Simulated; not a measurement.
Method: DFT PBE, scalar-relativistic, plane waves, PAW. All cells share a 420 eV cutoff and Γ-centred k meshes spaced at most about 0.3 Å⁻¹ (about 0.25 or finer for metals, 2π included). No spin polarisation in the final relaxations.

Temperature and zero-point effects are left out.

Compare these two cells of Cd3HgO4, each relaxed at this level.

A.

```cif
data_structure
_symmetry_space_group_name_H-M 'Pm-3m'
_symmetry_Int_Tables_number 221
_cell_length_a 4.8090
_cell_length_b 4.8090
_cell_length_c 4.8090
_cell_angle_alpha 90.000
_cell_angle_beta 90.000
_cell_angle_gamma 90.000
_cell_volume 111.21
loop_
_atom_site_label
_atom_site_type_symbol
_atom_site_symmetry_multiplicity
_atom_site_Wyckoff_symbol
_atom_site_fract_x
_atom_site_fract_y
_atom_site_fract_z
_atom_site_occupancy
Cd1 Cd 3 c 0.50000 0.00000 0.50000 1
Hg1 Hg 1 a 0.00000 0.00000 0.00000 1
O1 O 3 d 0.00000 0.50000 0.00000 1
O2 O 1 b 0.50000 0.50000 0.50000 1
```

B.

```cif
data_structure
_symmetry_space_group_name_H-M 'P4/mmm'
_symmetry_Int_Tables_number 123
_cell_length_a 3.3892
_cell_length_b 3.3892
_cell_length_c 9.6896
_cell_angle_alpha 90.000
_cell_angle_beta 90.000
_cell_angle_gamma 90.000
_cell_volume 111.30
loop_
_atom_site_label
_atom_site_type_symbol
_atom_site_symmetry_multiplicity
_atom_site_Wyckoff_symbol
_atom_site_fract_x
_atom_site_fract_y
_atom_site_fract_z
_atom_site_occupancy
Cd1 Cd 2 h 0.50000 0.50000 0.25361 1
Cd2 Cd 1 b 0.00000 0.00000 0.50000 1
Hg1 Hg 1 a 0.00000 0.00000 0.00000 1
O1 O 2 g 0.00000 0.00000 0.25634 1
O2 O 1 d 0.50000 0.50000 0.50000 1
O3 O 1 c 0.50000 0.50000 0.00000 1
```

Question: Which placement of the atoms is lower in energy, and by how much?

Answer: They are level within the accuracy (1 meV/atom apart, with A the lower in these runs). The two share one framework of sites and differ in which element sits where. A has Cd and Hg ordered on rock salt sites, space group Pm-3m (No. 221), 13.9 Å³/atom and no gap on its mesh; B has Cd and Hg ordered on rock salt sites, space group P4/mmm (No. 123), 13.9 Å³/atom and no gap. Counting O atoms around Cd and Hg (those within 1.25 times the shortest such distance or 1.15 times the sum of covalent radii; the shortest distance is added where it is long for a bond), A and B both have Cd 6, Hg 6 from 2.4 Å. In A, around Cd lie 6 O at 2.40 Å; Hg is surrounded by 6 O at 2.40 Å; O on a site of symmetry 4/mmm has 2 Hg at 2.40 Å and 4 Cd at 2.40 Å; 1 more site not described. In B, around Cd on a site of symmetry 4mm lie 6 O at 2.39–2.46 Å; Hg is surrounded by 6 O at 2.40–2.48 Å; O on a site of symmetry 4mm has 5 Cd at 2.36–2.40 Å and 1 Hg at 2.48 Å; 3 more sites not described. Both come from invented guesses.

For metals, differences of a few meV/atom aren't resolved. These runs have no spin–orbit coupling, which can matter for Hg. Cells relaxed within their symmetry can be saddle points.

Of two of the runs behind this (PBE cell relaxation; inputs of 8 atoms), the shorter took 22 s of wall time and the longer 84 s, on one thread of Intel Xeon 6975P-C (Granite Rapids). Launch command: `dft run input.yaml --threads 1 --pin off --max-ram 2560MiB --backend cpu --events-out ev --progress --plain --runs-dir out`. The hosts were shared, so the times are rough. The program was a development build.
